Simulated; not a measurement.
EuO: Eu vacancy + O vacancy

All numbers are calculated (PBEsol, collinear spin, no spin-orbit coupling; PAW set soft_2, 420 eV, k-mesh 4×4×4), not measured.

The relaxed host crystal (no gap at this level of theory):

```yaml
crystal:
  lattice:
    - [0.00000, 2.48400, 2.48400]
    - [2.48400, 0.00000, 2.48400]
    - [2.48400, 2.48400, 0.00000]
  atoms:
    - { symbol: Eu, position: [0.50000, 0.50000, 0.50000] }
    - { symbol: O, position: [0.00000, 0.00000, 0.00000] }
```

Supercell of 16 atoms, rows of the matrix [[0,-2,2],[0,0,2],[-2,0,2]] times the cell vectors; Eu vacancy at (0.500, 0.500, 0.500); O vacancy at (0.000, 1.000, -1.000) in fractions of the cell above. Atoms are relaxed at the host's cell, from a start shaken by 0.04 Å near the defect. The cell loses 1 of its 8 Eu, so this is a heavily defective crystal. The cell loses 1 of its 8 O, so this is a heavily defective crystal.

Distances from the empty Eu site (Å), by shell of the perfect crystal:

```csv
shell,perfect crystal,"relaxed, charge 0"
5 O,2.48,2.64 (2.63 to 2.66)
```

```
charge  moment of the cell (μB)  gap of the cell on the mesh (eV)
     0                    49.00                              0.00
```

At charge 0 the unpaired electrons sit on atoms with moments (μB): 7 Eu of 6.32 to 6.52.

Formation energy of the neutral defect: 8.35 eV, taking atoms from and to the elements' standard states (no corrections for gases), so it belongs to those chemical potentials alone.

Caveats: 4f shell without a U, which puts 4f levels too near the Fermi level; open f or d shells may hold a state above the lowest; small supercell, so energies and levels can be off by tenths of an eV; one random start near the defect, so other minima are possible; the structure is a trial one, which the measured volume doesn't suit well.

Wall time of the runs, where recorded: PBEsol cell relaxation (2 runs, 2 atoms), 2.3 to 2.6 s each; PBEsol single point (16 atoms), 14 s; PBEsol relaxation (14 atoms), 6.9 min. They ran on 8 threads of Arm Neoverse V2. Launch command: `dft run input.yaml --threads 8 --pin off --max-ram 14336MiB --backend cpu --events-out ev --progress --plain --runs-dir out`. Each time covers all that its run computed. The machines were shared, and the program was a development build.
